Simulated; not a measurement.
The elements of this relaxed trial crystal are hidden behind letters.

```
lattice vectors (Å)
   2.9143    0.0000    0.0000
   0.0000    2.9143    0.0000
   0.0000    0.0000    8.2608
fractional positions
X 0.0000 0.0000 0.2542
X 0.5000 0.5000 0.5000
X 0.0000 0.0000 0.7458
Z 0.5000 0.5000 0.0000
Q 0.0000 0.0000 0.0000
Q 0.5000 0.5000 0.2561
Q 0.0000 0.0000 0.5000
Q 0.5000 0.5000 0.7439
```

Computed with DFT PBE, scalar-relativistic, plane waves, PAW. The final run on the 8-atom cell used 420 eV, a Γ-centred 10×10×4 mesh, 0.02 eV smearing and no spin polarisation.

| Property | Result |
| --- | --- |
| Space group | P4/mmm (No. 123) |
| Conventional cell | a = 2.914 Å, c = 8.261 Å |
| Volume per atom | 8.77 Å³ |
| Density | 4.89 g/cm³ |
| Energy over the elements | −0.867 eV/atom |
| Gap on the 10×10×4 mesh of the 8-atom cell | 2.33 eV |

Energies are uncorrected and count from the elements' standard states at the same level.

Question: X is a p-block element of period 3, Z is a p-block element of period 4 and Q is a p-block element of period 2. Which elements are they?

Answer: X = Al, Z = Ga, Q = N, so the formula is Al3GaN4. Density times volume gives a mean mass of 4.89 × 8.77/1.6605 = 25.8 u per atom, and this set has 25.8 u. Al on a site of symmetry 4mm is surrounded by 6 N at 2.03–2.10 Å; around Ga lie 6 N at 2.06–2.12 Å; N on a site of symmetry 4/mmm has 4 Ga at 2.06 Å and 2 Al at 2.10 Å; 3 more sites not described. Other sets within the hints have nearly the same mass, so mass alone doesn't settle it; this one was computed.

Kohn–Sham gaps at this level usually fall short of measured ones. Symmetry constrained the relaxation, so the result can be a saddle point. Another cell of Al3GaN4 relaxed alike, in I-42m, lies 253 meV/atom lower, so this cell isn't the stable form at this level.

Wall-clock times with 8 atoms in the input, where recorded: PBE single point (2 runs), 5.2 to 16 s each; PBE cell relaxation (3 runs), 26 to 70 s each. They ran on one thread of Intel Xeon at 2.7 GHz. Launch command: `dft run input.yaml --threads 1 --pin off --max-ram 2560MiB --backend cpu --events-out ev --progress --plain --runs-dir out`. Each time covers all that its run computed. The hosts were shared, so the times are rough. The program was a development build.
